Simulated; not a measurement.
# Au in Cu(111), 2x2: scattering by a point defect, part 2 of 3

Wanted: the reflection from a plane of defects, Au in Cu(111), 2x2, and the resistivity it implies.

unnamed code; plane-wave DFT, PBE, PAW files; ballistic transport by layer matching (Landauer), zero bias; PAW set soft_1 (the session's first sound run).

So far, resistivity per at.% scaled from this dense plane, with the factor 3/4 for isotropic scattering (µΩ cm): step 3 (resistance at ideal sites) 0.418.

### Step 4. Relaxing the neighbours

The neighbours of the defect are let go while the lead's layers stay on their sites, since a lead must repeat to 0.01 Å.

This step: plane-wave DFT, PBE, PAW files; relaxation with the lead's layers held; PAW set soft_1.

The input, input.yaml:

```yaml
crystal:
  lattice:
    - [5.1123254594, 0.0, 0.0]
    - [-2.5561627297, 4.4274037203, 0.0]
    - [-1.2780813649, 0.73790062, 22.9580794202]
  atoms:
    - { symbol: Cu, position: [0.0075757576, 0.9924242424, 0.0454545455] }
    - { symbol: Cu, position: [0.0075757576, 0.4924242424, 0.0454545455] }
    - { symbol: Cu, position: [0.5075757576, 0.9924242424, 0.0454545455] }
    - { symbol: Cu, position: [0.5075757576, 0.4924242424, 0.0454545455] }
    - { symbol: Cu, position: [0.1893939394, 0.3106060606, 0.1363636364] }
    - { symbol: Cu, position: [0.1893939394, 0.8106060606, 0.1363636364] }
    - { symbol: Cu, position: [0.6893939394, 0.3106060606, 0.1363636364] }
    - { symbol: Cu, position: [0.6893939394, 0.8106060606, 0.1363636364] }
    - { symbol: Cu, position: [0.3712121212, 0.1287878788, 0.2272727273] }
    - { symbol: Cu, position: [0.3712121212, 0.6287878788, 0.2272727273] }
    - { symbol: Cu, position: [0.8712121212, 0.1287878788, 0.2272727273] }
    - { symbol: Cu, position: [0.8712121212, 0.6287878788, 0.2272727273] }
    - { symbol: Cu, position: [0.053030303, 0.946969697, 0.3181818182] }
    - { symbol: Cu, position: [0.053030303, 0.446969697, 0.3181818182] }
    - { symbol: Cu, position: [0.553030303, 0.946969697, 0.3181818182] }
    - { symbol: Cu, position: [0.553030303, 0.446969697, 0.3181818182] }
    - { symbol: Cu, position: [0.2348484848, 0.2651515152, 0.4090909091] }
    - { symbol: Cu, position: [0.2348484848, 0.7651515152, 0.4090909091] }
    - { symbol: Cu, position: [0.7348484848, 0.2651515152, 0.4090909091] }
    - { symbol: Cu, position: [0.7348484848, 0.7651515152, 0.4090909091] }
    - { symbol: Au, position: [0.4166666667, 0.0833333333, 0.5] }
    - { symbol: Cu, position: [0.4166666667, 0.5833333333, 0.5] }
    - { symbol: Cu, position: [0.9166666667, 0.0833333333, 0.5] }
    - { symbol: Cu, position: [0.9166666667, 0.5833333333, 0.5] }
    - { symbol: Cu, position: [0.0984848485, 0.9015151515, 0.5909090909] }
    - { symbol: Cu, position: [0.0984848485, 0.4015151515, 0.5909090909] }
    - { symbol: Cu, position: [0.5984848485, 0.9015151515, 0.5909090909] }
    - { symbol: Cu, position: [0.5984848485, 0.4015151515, 0.5909090909] }
    - { symbol: Cu, position: [0.2803030303, 0.2196969697, 0.6818181818] }
    - { symbol: Cu, position: [0.2803030303, 0.7196969697, 0.6818181818] }
    - { symbol: Cu, position: [0.7803030303, 0.2196969697, 0.6818181818] }
    - { symbol: Cu, position: [0.7803030303, 0.7196969697, 0.6818181818] }
    - { symbol: Cu, position: [0.4621212121, 0.0378787879, 0.7727272727] }
    - { symbol: Cu, position: [0.4621212121, 0.5378787879, 0.7727272727] }
    - { symbol: Cu, position: [0.9621212121, 0.0378787879, 0.7727272727] }
    - { symbol: Cu, position: [0.9621212121, 0.5378787879, 0.7727272727] }
    - { symbol: Cu, position: [0.1439393939, 0.8560606061, 0.8636363636] }
    - { symbol: Cu, position: [0.1439393939, 0.3560606061, 0.8636363636] }
    - { symbol: Cu, position: [0.6439393939, 0.8560606061, 0.8636363636] }
    - { symbol: Cu, position: [0.6439393939, 0.3560606061, 0.8636363636] }
    - { symbol: Cu, position: [0.3257575758, 0.1742424242, 0.9545454545] }
    - { symbol: Cu, position: [0.3257575758, 0.6742424242, 0.9545454545] }
    - { symbol: Cu, position: [0.8257575758, 0.1742424242, 0.9545454545] }
    - { symbol: Cu, position: [0.8257575758, 0.6742424242, 0.9545454545] }
kpoints:
  mp_grid: { grid: [5, 5, 1] }
hamiltonian:
  xc: pbe
  pseudopotentials: { kind: paw, paw: { folder: soft_1 } }
scf:
  occupations: { method: fermi_dirac, width: 0.1 }
relax:
  f_tol: 0.03
  max_steps: 40
  constraints:
    - { sites: [0, 1, 2, 3, 4, 5, 6, 7, 8, 9, 10, 11, 32, 33, 34, 35, 36, 37, 38, 39, 40, 41, 42, 43] }
```

Run with:

```bash
dft run input.yaml --threads 4 --pin off --max-ram 15360MiB --backend cpu --events-out ev --progress --plain --runs-dir out
```

Numbers of over 12 decimals in the logs are rounded to 6 here.

What it wrote:

```text
[...]
Crystal: 44 atoms, lattice volume = 519.641 Å³
Basis set: ecut = 420 eV, 10219 PW (Γ), exchange–correlation on 72×72×320 points (8 copies of the dense FFT grid, shifted against one another)
Bands: 502, of which v1, the nominal top of the filled ones, is band 418 counted from 1 (417 counted from 0)
Symmetry: 4 space group operations
[...]
k-points: 9 of 25
[...]
SCF iter   1: F=—  HF=-298080.875189 eV  |F-HF|=—  |Δ(HF+E_count)|=         —  Δρ=2.61e-1  dr2=5.77e2  ethr=3.10e-3  ⟨swp⟩=4.8  Hψ=13470  notcnv=0  defer=16
[...]
SCF iter  15: F=-298033.762791 eV  HF=-298033.762795 eV  |F-HF|=4.21e-6  |Δ(HF+E_count)|=   6.57e-7  Δρ=1.46e-5  dr2=4.51e-6  ethr=2.69e-9  ⟨swp⟩=3.0  Hψ=11854  notcnv=0
SCF 1 converged in 15 iterations: F = -298033.762791 eV  dr2 = 4.51e-6
[...]
relax step   1: F+E_penalty+E_count = -298033.76279121 eV  Δ(F+E_penalty+E_count) = +0.000e0 eV  max|allowed force component| = 5.587e-1 eV/Å  Δτ_max = 0.0000 Å  (15 SCF iters, dr2 threshold 2.25e-5 eV, accepted)
[...]
iter 1 solved again at ethr=1.03e-5 eV; its pass at ethr=3.10e-3 eV (dr2=8.64e-2 eV) is discarded
[...]
SCF iter   7: F=-298033.872119 eV  HF=-298033.872132 eV  |F-HF|=1.35e-5  |Δ(HF+E_count)|=   2.31e-7  Δρ=4.33e-5  dr2=1.11e-5  ethr=2.33e-9  ⟨swp⟩=3.0  Hψ=12018  notcnv=0
SCF 2 converged in 7 iterations: F = -298033.872119 eV  dr2 = 1.11e-5
relax step   2: F+E_penalty+E_count = -298033.87211859 eV  Δ(F+E_penalty+E_count) = -1.093e-1 eV  max|allowed force component| = 2.747e-1 eV/Å  Δτ_max = 0.0378 Å  (7 SCF iters, dr2 threshold 1.95e-5 eV, accepted)
SCF iter   1: F=—  HF=-298033.919278 eV  |F-HF|=—  |Δ(HF+E_count)|=         —  Δρ=3.29e-3  dr2=7.66e-2  ethr=7.11e-5  ⟨swp⟩=5.0  Hψ=9164  notcnv=0  defer=559
[...]
SCF iter   9: F=-298033.908034 eV  HF=-298033.908035 eV  |F-HF|=9.13e-7  |Δ(HF+E_count)|=   4.48e-7  Δρ=4.57e-6  dr2=9.56e-7  ethr=5.64e-10  ⟨swp⟩=3.0  Hψ=12016  notcnv=0
SCF 3 converged in 9 iterations: F = -298033.908034 eV  dr2 = 9.56e-7
relax step   3: F+E_penalty+E_count = -298033.90803449 eV  Δ(F+E_penalty+E_count) = -3.592e-2 eV  max|allowed force component| = 1.915e-2 eV/Å  Δτ_max = 0.0370 Å  (9 SCF iters, dr2 threshold 4.72e-6 eV, accepted)
[...]
SCF iter   6: F=-298033.908035 eV  HF=-298033.908035 eV  |F-HF|=5.24e-10  |Δ(HF+E_count)|=  3.49e-10  Δρ=1.85e-7  dr2=4.40e-10  ethr=2.97e-12  ⟨swp⟩=1.0  Hψ=8513  notcnv=0
SCF 4 converged in 6 iterations: F = -298033.908035 eV  dr2 = 4.40e-10
relax step   4: F+E_penalty+E_count = -298033.90803538 eV  Δ(F+E_penalty+E_count) = -8.868e-7 eV  max|allowed force component| = 1.918e-2 eV/Å  Δτ_max = 0.0000 Å  (6 SCF iters, accepted)
SCF converged after 6 iterations
Free energy (F): -298033.908035 eV
[...]
Internal energy: -298033.374057 eV  (E = F + TS)
E sigma→0 (E₀):  -298033.641046 eV
Entropy (-TS):   -0.533978 eV (-12.136 meV/atom)
Fermi energy:    16.676267 eV
[...]
--- Forces (eV/Å), atoms counted from 1 ---
  atom   1  Cu     0.00018364    -0.00021566    -0.00253225
  atom   2  Cu    -0.00020104     0.00011607     0.00129297
  atom   3  Cu     0.00096631    -0.00055790    -0.00393536
  atom   4  Cu     0.00027859    -0.00005121    -0.00253225
  atom   5  Cu     0.00396038    -0.00228652    -0.00755519
  atom   6  Cu     0.00077172     0.00394903    -0.00506469
  atom   7  Cu    -0.00303410    -0.00264285    -0.00506469
  atom   8  Cu    -0.00167154     0.00096507    -0.00326550
  atom   9  Cu    -0.00122873     0.00070941    -0.09307051
  atom  10  Cu     0.00585913     0.00362421    -0.13067359
  atom  11  Cu    -0.00020909    -0.00688626    -0.13067359
  atom  12  Cu    -0.00638929     0.00368886    -0.13361244
  atom  13  Cu    -0.00251655    -0.00172308     0.00308808
  atom  14  Cu     0.00021790    -0.00012580    -0.00949250
  atom  15  Cu     0.00277470    -0.00160197     0.00286137
  atom  16  Cu     0.00023396     0.00304094     0.00308808
  atom  17  Cu    -0.00264866     0.00152920    -0.01480197
  atom  18  Cu     0.00061299    -0.00471144    -0.01428240
  atom  19  Cu     0.00438673     0.00182486    -0.01428240
  atom  20  Cu    -0.00026234     0.00015146     0.01917816
  atom  21  Au    -0.00000000     0.00000000     0.00000000
  atom  22  Cu     0.00000000     0.00000000     0.00000000
  atom  23  Cu    -0.00000000     0.00000000     0.00000000
  atom  24  Cu     0.00000000     0.00000000     0.00000000
  atom  25  Cu    -0.00438673    -0.00182486     0.01428240
  atom  26  Cu     0.00026234    -0.00015146    -0.01917816
  atom  27  Cu     0.00264866    -0.00152920     0.01480197
  atom  28  Cu    -0.00061299     0.00471144     0.01428240
  atom  29  Cu    -0.00277470     0.00160197    -0.00286137
  atom  30  Cu    -0.00023396    -0.00304094    -0.00308808
  atom  31  Cu     0.00251655     0.00172308    -0.00308808
  atom  32  Cu    -0.00021790     0.00012580     0.00949250
  atom  33  Cu     0.00122873    -0.00070941     0.09307051
  atom  34  Cu    -0.00585913    -0.00362421     0.13067359
  atom  35  Cu     0.00020909     0.00688626     0.13067359
  atom  36  Cu     0.00638929    -0.00368886     0.13361244
  atom  37  Cu     0.00303410     0.00264285     0.00506469
  atom  38  Cu     0.00167154    -0.00096507     0.00326550
  atom  39  Cu    -0.00396038     0.00228652     0.00755519
  atom  40  Cu    -0.00077172    -0.00394903     0.00506469
  atom  41  Cu    -0.00096631     0.00055790     0.00393536
  atom  42  Cu    -0.00027859     0.00005121     0.00253225
  atom  43  Cu    -0.00018364     0.00021566     0.00253225
  atom  44  Cu     0.00020104    -0.00011607    -0.00129297
  max |Σ_I F_I| component: 6.94e-17 eV/Å
--- Relaxed structure (4 steps of the walk, 4 accepted, 0 SCFs on fresh bases) ---
  F+E_penalty+E_count = -298033.90803538 eV   max|allowed force component| = 1.918e-2 eV/Å
  atoms:
    - { symbol: Cu, position: [0.00757576, 0.992424, 0.0454545455] }
    - { symbol: Cu, position: [0.00757576, 0.492424, 0.045455] }
    - { symbol: Cu, position: [0.507576, 0.992424, 0.0454545455] }
    - { symbol: Cu, position: [0.507576, 0.492424, 0.0454545455] }
    - { symbol: Cu, position: [0.189394, 0.310606, 0.136364] }
    - { symbol: Cu, position: [0.189394, 0.810606, 0.1363636364] }
    - { symbol: Cu, position: [0.689394, 0.310606, 0.1363636364] }
    - { symbol: Cu, position: [0.689394, 0.810606, 0.136364] }
    - { symbol: Cu, position: [0.371212, 0.128788, 0.2272727273] }
    - { symbol: Cu, position: [0.371212, 0.628788, 0.2272727273] }
    - { symbol: Cu, position: [0.871212, 0.128788, 0.2272727273] }
    - { symbol: Cu, position: [0.871212, 0.628788, 0.2272727273] }
    - { symbol: Cu, position: [0.052194, 0.946769, 0.317008] }
    - { symbol: Cu, position: [0.052795, 0.447205, 0.316613] }
    - { symbol: Cu, position: [0.553194, 0.946806, 0.317004] }
    - { symbol: Cu, position: [0.553231, 0.447806, 0.317008] }
    - { symbol: Cu, position: [0.232020, 0.267980, 0.405963] }
    - { symbol: Cu, position: [0.231962, 0.760839, 0.405975] }
    - { symbol: Cu, position: [0.739161, 0.268038, 0.405975] }
    - { symbol: Cu, position: [0.734653, 0.765347, 0.407899] }
    - { symbol: Au, position: [0.416667, 0.083333, 0.5] }
    - { symbol: Cu, position: [0.416667, 0.583333, 0.5] }
    - { symbol: Cu, position: [0.916667, 0.083333, 0.5] }
    - { symbol: Cu, position: [0.916667, 0.583333, 0.5] }
    - { symbol: Cu, position: [0.094172, 0.898628, 0.594025] }
    - { symbol: Cu, position: [0.098681, 0.401319, 0.592101] }
    - { symbol: Cu, position: [0.601313, 0.898687, 0.594037] }
    - { symbol: Cu, position: [0.601372, 0.405828, 0.594025] }
    - { symbol: Cu, position: [0.280139, 0.219861, 0.682996] }
    - { symbol: Cu, position: [0.280102, 0.718860, 0.682992] }
    - { symbol: Cu, position: [0.781140, 0.219898, 0.682992] }
    - { symbol: Cu, position: [0.780538, 0.719462, 0.683387] }
    - { symbol: Cu, position: [0.462121, 0.037879, 0.7727272727] }
    - { symbol: Cu, position: [0.462121, 0.537879, 0.772727] }
    - { symbol: Cu, position: [0.962121, 0.037879, 0.772727] }
    - { symbol: Cu, position: [0.962121, 0.537879, 0.772727] }
    - { symbol: Cu, position: [0.143939, 0.856061, 0.8636363636] }
    - { symbol: Cu, position: [0.143939, 0.356061, 0.8636363636] }
    - { symbol: Cu, position: [0.643939, 0.856061, 0.8636363636] }
    - { symbol: Cu, position: [0.643939, 0.356061, 0.8636363636] }
    - { symbol: Cu, position: [0.325758, 0.174242, 0.9545454545] }
    - { symbol: Cu, position: [0.325758, 0.674242, 0.954545] }
    - { symbol: Cu, position: [0.825758, 0.174242, 0.954545] }
    - { symbol: Cu, position: [0.825758, 0.674242, 0.954545] }
```

Elapsed: 3.2 min, on 4 threads of Arm Neoverse V2, shared host; peak memory 5.4 GiB.

The steps of the relaxation:

```csv
step,energy less that of the first step (eV),largest force component (eV/Å)
1,0.0000,0.5587
2,-0.1093,0.2747
3,-0.1452,0.0191
4,-0.1452,0.0192
```

The run keeps the 4 symmetry operations that it works with, so distortions that break them were not tested.

The atoms that moved most (Å):

```csv
atom,dx,dy,dz,length
Cu25,-0.019,-0.010,0.072,0.075
Cu28,0.000,0.021,0.072,0.075
Cu18,0.000,-0.021,-0.072,0.075
Cu19,0.019,0.010,-0.072,0.075
Cu27,0.018,-0.010,0.072,0.075
Cu17,-0.018,0.010,-0.072,0.075
Cu32,0.000,0.000,0.036,0.036
Cu14,0.000,0.000,-0.036,0.036
```

This step gave:

```
free energy             : -298033.9080 eV
energy at zero smearing : -298033.6410 eV
```

The largest force component on a free atom ends at 0.019 eV/Å, under the tolerance of 0.03, after 4 steps.

(Continued in part 3 of 3.)

[Logs are printed without paths, hosts, clocks, repeated set-up lines and the standing remarks that a program may print on its own settings, such as how far it seeks lower states.]

[Hosts, paths, dates, database ids (printed as entryN), source tags and the programs' standing remarks are cut or masked in the printed files.]
